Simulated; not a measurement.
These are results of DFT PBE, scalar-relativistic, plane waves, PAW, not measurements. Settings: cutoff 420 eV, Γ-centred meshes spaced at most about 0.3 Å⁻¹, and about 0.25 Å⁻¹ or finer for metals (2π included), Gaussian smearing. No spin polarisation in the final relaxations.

Temperature and zero-point effects are left out.

Two relaxed structures of InSbO4:

A.

```cif
data_structure
_symmetry_space_group_name_H-M 'P-6m2'
_symmetry_Int_Tables_number 187
_cell_length_a 6.0733
_cell_length_b 6.0733
_cell_length_c 2.9027
_cell_angle_alpha 90.000
_cell_angle_beta 90.000
_cell_angle_gamma 120.000
_cell_volume 92.72
loop_
_atom_site_label
_atom_site_type_symbol
_atom_site_symmetry_multiplicity
_atom_site_Wyckoff_symbol
_atom_site_fract_x
_atom_site_fract_y
_atom_site_fract_z
_atom_site_occupancy
In1 In 1 a 0.00000 0.00000 0.00000 1
Sb1 Sb 1 c 0.33333 0.66667 0.00000 1
O1 O 1 e 0.66667 0.33333 0.00000 1
O2 O 3 k 0.04958 0.52479 0.50000 1
```

B.

```cif
data_structure
_symmetry_space_group_name_H-M 'P6/mmm'
_symmetry_Int_Tables_number 191
_cell_length_a 3.8939
_cell_length_b 3.8939
_cell_length_c 10.4302
_cell_angle_alpha 90.000
_cell_angle_beta 90.000
_cell_angle_gamma 120.000
_cell_volume 136.96
loop_
_atom_site_label
_atom_site_type_symbol
_atom_site_symmetry_multiplicity
_atom_site_Wyckoff_symbol
_atom_site_fract_x
_atom_site_fract_y
_atom_site_fract_z
_atom_site_occupancy
In1 In 1 b 0.00000 0.00000 0.50000 1
Sb1 Sb 1 a 0.00000 0.00000 0.00000 1
O1 O 2 d 0.33333 0.66667 0.50000 1
O2 O 2 c 0.33333 0.66667 0.00000 1
```

**Question.** Which form is favoured at zero pressure, and by what margin per atom?

**Answer.** B is lower, by 214 meV/atom. A has space group P-6m2 (No. 187), 15.5 Å³/atom and no gap on its mesh; B has space group P6/mmm (No. 191), 22.8 Å³/atom and no gap. Counting O atoms around In and Sb (those within 1.25 times the shortest such distance or 1.15 times the sum of covalent radii, 1.27 where that leaves under three; the shortest distance is added where it exceeds 1.18 times the sum of covalent radii), A has In 15 from 3.4 Å, Sb 6 and B has In 6, Sb 6. A holds Sb–Sb chains (shortest 2.90 Å); in B the shortest Sb–Sb distance is 3.89 Å. Both come from invented guesses. A third cell relaxed alike, in Cmmm, lies 1.34 eV/atom below the lower of the two.

No dispersion correction is applied, so the spacing and binding between layers, chains or molecules are poorly described (P6/mmm), and this can change margins and order among such cells. Spin–orbit coupling, which can matter for Sb, is left out. O stands nearly free of neighbours here, and without spin polarisation the energy of such atoms comes out too high. A magnetic state wasn't ruled out in cells without spin, among them P-6m2. Cells relaxed within their symmetry can be saddle points.

Timing: 3 of the runs behind this (PBE cell relaxation; inputs of 6 atoms) needed 34 s to 2.3 min of wall time each, on one thread of Arm Neoverse V1. Launch command: `dft run input.yaml --threads 1 --pin off --max-ram 2560MiB --backend cpu --events-out ev --progress --plain --runs-dir out`. The hosts were shared, so the times are rough. The program was a development build.
